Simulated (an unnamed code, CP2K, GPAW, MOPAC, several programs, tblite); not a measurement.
CaCl2 (3R-MoS2 type) from semi-empirical methods to plane-wave DFT

CaCl2 built on the 3R-MoS2 prototype, relaxed with r2SCAN+rVV10 in the unnamed code, was computed with several methods. The symmetry is R3m (No. 160, trigonal); conventional cell a = 3.884 Å, c = 18.645 Å, 27.06 Å³ an atom. Ca is surrounded by 6 Cl at 2.76 Å; Cl is surrounded by 3 Ca at 2.76 Å. All values are calculated for a non-magnetic cell, which may be hypothetical.

```
Ca Cl
1.0
     1.94189    1.12115    6.21490
    -1.94189    1.12115    6.21490
     0.00000   -2.24230    6.21490
Ca Cl
1 2
Cartesian
  0.0000 0.0000 0.0009
  0.0000 0.0000 7.8261
  0.0000 0.0000 4.6028
```

Gaps and times are for a single point on this cell; volume and bulk modulus come from each method's own relaxation or energy curve at fixed shape, which is too stiff where a cell has free coordinates or axes. Times are rough, from shared hosts (Arm Neoverse V1), and each method has its own mesh and cell size. A double dagger marks a value from a curve with shape and coordinates held. PM6 (MOPAC), PM7 (MOPAC), GFN1-xTB (tblite), GFN2-xTB (tblite) treat a cluster of cells at its zone centre, which samples few k points: where these miss a band edge, the gap comes out too large for that reason alone. Gaps from k meshes are read at a limited set of points (mesh, symmetry points, PBE's band edges), so each method's own least gap may be somewhat smaller. xTB and the PM methods were fitted mostly to molecules, and can miss a solid's gap by electronvolts. Minimal bases can be far off for gaps. Curves at held shape can't give the bulk modulus of a layered or molecular crystal, so none is listed. GLLB-SC's gap includes the derivative discontinuity. d marks a direct gap, i an indirect one (no mark: not told apart), a dash a value that wasn't computed or didn't pass its checks.

| method | kind | gap (eV) | own volume (Å³/atom) | bulk modulus (GPa) | atoms computed | processor time |
| --- | --- | --- | --- | --- | --- | --- |
| light PBE (260 eV and a coarse mesh) | light plane-wave | 4.35 i | 28.06‡ | – | 3 | 1.7 s |
| GFN1-xTB (tblite) | tight binding | 2.33 | – | – | 81 | – |
| PM7 (MOPAC) | semi-empirical | 6.08 | – | – | 81 | – |
| PBE | semilocal | 4.32 i | – | – | 3 | 11 s |
| GFN2-xTB (tblite) | tight binding | 3.24 | – | – | 81 | – |
| PM6 (MOPAC) | semi-empirical | 8.61 | – | – | 81 | – |
| PBE/SZV (CP2K) | small basis | 2.70 d | – | – | 3 | – |
| PBE/single zeta (GPAW) | small basis | 4.24 i | – | – | 3 | – |
| PBE/DZVP (CP2K) | small basis | 4.19 i | 28.46‡ | – | 3 | – |
| r2SCAN | semilocal | 4.77 i | – | – | 3 | 28 s |
| GLLB-SC (GPAW) | model potential | 7.80 | – | – | 3 | – |

Against r2SCAN (4.77 eV) and with closed or daggered gaps left aside, the nearest gap at the points sampled is that of light PBE (260 eV and a coarse mesh) (-0.42 eV) and the farthest that of PM6 (MOPAC) (+3.84 eV). r2SCAN is only a yardstick of convenience: semilocal gaps usually lie below measured ones, which GLLB-SC and hybrids aim to mend.
